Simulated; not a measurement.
This TiSi₂N₃ structure is the end of a relaxation. The cell was found from a structure generator's guess, not taken from experiment.

The calculation used an electronic-structure code, DFT PBE, scalar-relativistic, plane waves, PAW. Cutoff 420 eV, Γ-centred mesh, Gaussian smearing, no spin polarisation.

```
Ti Si N
1.0
     2.80982    0.00000    0.00000
    -1.40491    2.43337    0.00000
     0.00000    0.00000    7.70180
Ti Si N
1 2 3
Direct
  0.00000 0.00000 0.50000
  0.66667 0.33333 0.83626
  0.33333 0.66667 0.16374
  0.33333 0.66667 0.72215
  0.66667 0.33333 0.27785
  0.00000 0.00000 0.00000
```

The zero of energy is the elements' standard structures at the same level (N₂ as a molecule); no fitted shifts are applied.

(1) Find its symmetry and describe it.

(2) How far does it lie from the elements in energy?

(3) Is it a metal?

Answers

(1) P-3m1 (No. 164), with Ti and Si ordered on rock salt sites. Conventional cell: a = 2.810 Å, c = 7.702 Å. Around Ti lie 6 N at 2.36 Å and 6 Ti at 2.81 Å; around Si lie 3 N at 1.85 Å and 3 N at 2.05 Å; around N on a site of symmetry 3m lie 3 Si at 1.85 Å and 3 Ti at 2.36 Å; N on a site of symmetry -3m has 6 Si at 2.05 Å.

(2) −0.53 eV/atom.

(3) Yes, bands cross the Fermi level on the 18×18×6 mesh.

The last run used an 18×18×6 mesh (in the run's order of axes) for its 6-atom cell and Gaussian smearing of 0.10 eV. Symmetry constrained the relaxation, so the result can be a saddle point. Another cell of TiSi2N3 relaxed alike, in Cm, lies 192 meV/atom lower, so this cell isn't the stable form at this level.

Wall times with 6 atoms in the input, where recorded: PBE single point, 5.3 s; PBE cell relaxation (3 runs), 28 s to 7.2 min each. They ran on one thread of Intel Xeon 6975P-C (Granite Rapids). Launch command: `dft run input.yaml --threads 1 --pin off --max-ram 2560MiB --backend cpu --events-out ev --progress --plain --runs-dir out`. The times give a sense of scale, and aren't a controlled comparison. The hosts were shared, so the times are rough. The program was a development build.
